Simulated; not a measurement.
**YSi₂Pd₂ from a semilocal functional to hybrids**

```
Y Pd Si
1.0
    -2.05178    2.05178    4.97256
     2.05178   -2.05178    4.97256
     2.05178    2.05178   -4.97256
Y Pd Si
1 2 2
Direct
  0.00000 0.00000 0.00000
  0.75000 0.25000 0.50000
  0.25000 0.75000 0.50000
  0.38421 0.38421 0.00000
  0.61579 0.61579 0.00000
```

All runs: unnamed code, plane waves and PAW, scalar-relativistic (no spin–orbit coupling), 6×6×6 k-mesh, Gaussian smearing of 0.05 eV, no spin polarisation. Semilocal reference PBE: gap zero (metallic on this mesh), pressure 3.7 GPa. The hybrids carry no U.

What gap and pressure does PBE0-type hybrid with an exact-exchange fraction of 0.3 give at this geometry?

Gap zero (metallic on this mesh), pressure 0.4 GPa.

And the other functionals?


| functional | gap | pressure (GPa) | cutoff (eV) | core-seconds |
| --- | --- | --- | --- | --- |
| PBE0-type hybrid with an exact-exchange fraction of 0.2 | zero (metallic on this mesh) | 1.5 | 420 | 240 |
| PBE0-type hybrid with an exact-exchange fraction of 0.05 | zero (metallic on this mesh) | 3.1 | 420 | 180 |
| PBE0-type hybrid with an exact-exchange fraction of 0.3 | zero (metallic on this mesh) | 0.4 | 420 | 230 |
| HSE06-type hybrid with a screening parameter of 0.3 Å⁻¹ | zero (metallic on this mesh) | 1.4 | 420 | 180 |

On shared hosts the hybrid runs at the reference's cutoff took roughly 28 to 38 times the core time of the semilocal one on the same mesh, with some more bands.

Caveats: core times come from shared hosts and scatter; exact exchange suits metals badly: it thins the states at the Fermi level; filled bands differ between k-points; gaps are read on a coarse mesh; stress loosely converged; the cell was built on a prototype listed for this compound, which may not be its ambient form; the mesh of this hybrid run is coarse for a metal.

Hardware for the timed runs behind this: 4 threads of Arm Neoverse V2. The machines were shared, and the program was a development build.
